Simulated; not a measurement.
input.yaml

```yaml
crystal:
  lattice:
    - [2.8561189872, 0.0, 0.0]
    - [-1.4280594936, 2.4734715992, 0.0]
    - [0.0, 0.0, 4.6075619704]
  atoms:
    - { symbol: Re, position: [0.3333333333, 0.6666666667, 0.25] }
    - { symbol: Re, position: [0.6666666667, 0.3333333333, 0.75] }
hamiltonian:
  xc: revpbe
  pseudopotentials:
    kind: paw
    paw:
      Re: "pseudopotentials/Re.paw"
basis:
  ecutwfc: 420
  fft_grid_basis: typed
kpoints:
  mp_grid: { grid: [21, 21, 12], shift: [0, 0, 0] }
magnetization:
  spin_polarized: false
scf:
  occupations: { method: fermi_dirac, width: 0.1 }
output:
  stress: true
```

Output

```
Engine: dft, aarch64-unknown-linux-gnu
Pseudopotentials: kind: paw
Pseudopotential: Re, paw, valence charge 15, recommended cutoff 420 eV (normal) 
Functional definition: revPBE
  parameter kappa = 1.245
  parameter beta = 0.06672455060314922
  exchange = pbe_x(kappa = kappa, mu = beta*pi^2/3)
  correlation = pbe_c(beta = beta)
Crystal: 2 atoms, lattice volume = 32.550 Å³
Basis set: ecut = 420 eV, 615 PW (Γ)
Bands: 19, of which v1, the nominal top of the filled ones, is band 15 counted from 1 (14 counted from 0)
Symmetry: 24 space group operations
Space group: P63/mmc (ITA 194), of the structure as read, at distance tolerance 3.2e-5 Å
k-points: 336 of 5292
Non-local potential: Re, projectors of the file, l = 0: 3, l = 1: 2, l = 2: 2, l = 3: 1
PAW form: soft (Blöchl's): semilocal exchange-correlation on the pseudo side does not see the compensation charge
PAW frozen core: Re, regenerated for the run's functional, and the local potential with it (the file was generated under x = pbe(κ = 0.804, μ = 0.2195149727645171), c = pbe(β = 0.06672455060314922))
PAW one-centre angular grid: Re, 590 points (default); XC on 64 Gauss nodes
Initial density: superposition of atomic densities (neutral atoms: chi_scale 0, normalization atom), corrected by the library's trained network
Initial wavefunctions: pseudopotential atomic-orbital guess
Functional: x = revpbe(κ = 1.245, μ = 0.2195149727645171), c = pbe(β = 0.06672455060314922)
SCF iter   1: F=—  HF=-21754.401269 eV  |F-HF|=—  |Δ(HF+E_count)|=         —  Δρ=7.02e-3  dr2=5.58e-3  ethr=1.77e-3  ⟨swp⟩=4.9  Hψ=27146  notcnv=0
SCF iter   2: F=—  HF=-21754.404644 eV  |F-HF|=—  |Δ(HF+E_count)|=   3.38e-3  Δρ=4.23e-3  dr2=2.12e-3  ethr=1.86e-5  ⟨swp⟩=1.7  Hψ=10369  notcnv=0
SCF iter   3: F=—  HF=-21754.406103 eV  |F-HF|=—  |Δ(HF+E_count)|=   1.46e-3  Δρ=2.44e-4  dr2=6.82e-6  ethr=7.08e-6  ⟨swp⟩=2.1  Hψ=8712  notcnv=0
SCF iter   4: F=—  HF=-21754.406101 eV  |F-HF|=—  |Δ(HF+E_count)|=   1.44e-6  Δρ=5.14e-5  dr2=2.65e-7  ethr=2.27e-8  ⟨swp⟩=2.2  Hψ=10205  notcnv=0
iter 5 did not close the SCF: its close was put off for the readings that it lacked (scf_convergence_deferred on its scf_iter line)
SCF iter   5: F=-21754.406102 eV  HF=-21754.406102 eV  |F-HF|=1.19e-9  |Δ(HF+E_count)|=   1.44e-7  Δρ=7.42e-6  dr2=8.19e-9  ethr=8.83e-10  ⟨swp⟩=2.7  Hψ=11702  notcnv=0
SCF iter   6: F=-21754.406102 eV  HF=-21754.406102 eV  |F-HF|=2.55e-11  |Δ(HF+E_count)|=  2.76e-10  Δρ=1.87e-6  dr2=4.47e-10  ethr=2.73e-11  ⟨swp⟩=1.9  Hψ=19992  notcnv=0
SCF 1 converged in 6 iterations: F = -21754.406102 eV  dr2 = 4.47e-10
SCF converged after 6 iterations
Free energy (F): -21754.406102 eV
Harris-Foulkes:  -21754.406102 eV  (|F-HF|=2.55e-11)
Internal energy: -21754.343936 eV  (E = F + TS)
E sigma→0 (E₀):  -21754.375019 eV
Entropy (-TS):   -0.062166 eV (-31.083 meV/atom)
Fermi energy:    21.358480 eV
--- Per-component energies (eV) ---
  E_band       = -218.410660
  E_kinetic    = 1071.203865
  E_local      = -1680.900489  (includes V_loc(G=0)·N_el)
  E_nonlocal   = 96.539948
  E_hartree    = 591.246211
  E_xc         = -804.822725
  E_vxc        = -602.800458  (∫ρ·V_xc dr)
  E_paw        = -17335.224900  (= ΣΔE_a)
  E_vpaw       = -284.945461  (= ΣTr[D̂ρ^β])
  E_aug_tail   = -0.000125  (compensation charges beyond the density's cutoff)
  E_ewald      = -3692.359125
  E_core_change = -0.026596  (= ΣΔE_core)
  E_smearing   = -0.062166  (= −TS)
  E_closure    = 0.000000  (closes the sum)
  Σ components = -21754.406102   (vs F -21754.406102, Δ=0.00e0)
--- Stress (GPa, compression-positive) ---
      -22.923162       0.000000       0.000000
       -0.000000     -22.923162       0.000000
        0.000000       0.000000     -23.082663
  P = ⅓ Tr σ = -22.9763 GPa (-229.763 kbar)
```

Cost: a run of the revPBE equation of state behind this (2 atoms in its input) took 4.3 s (wall time) on 4 threads (processor not recorded). The program was a development build.
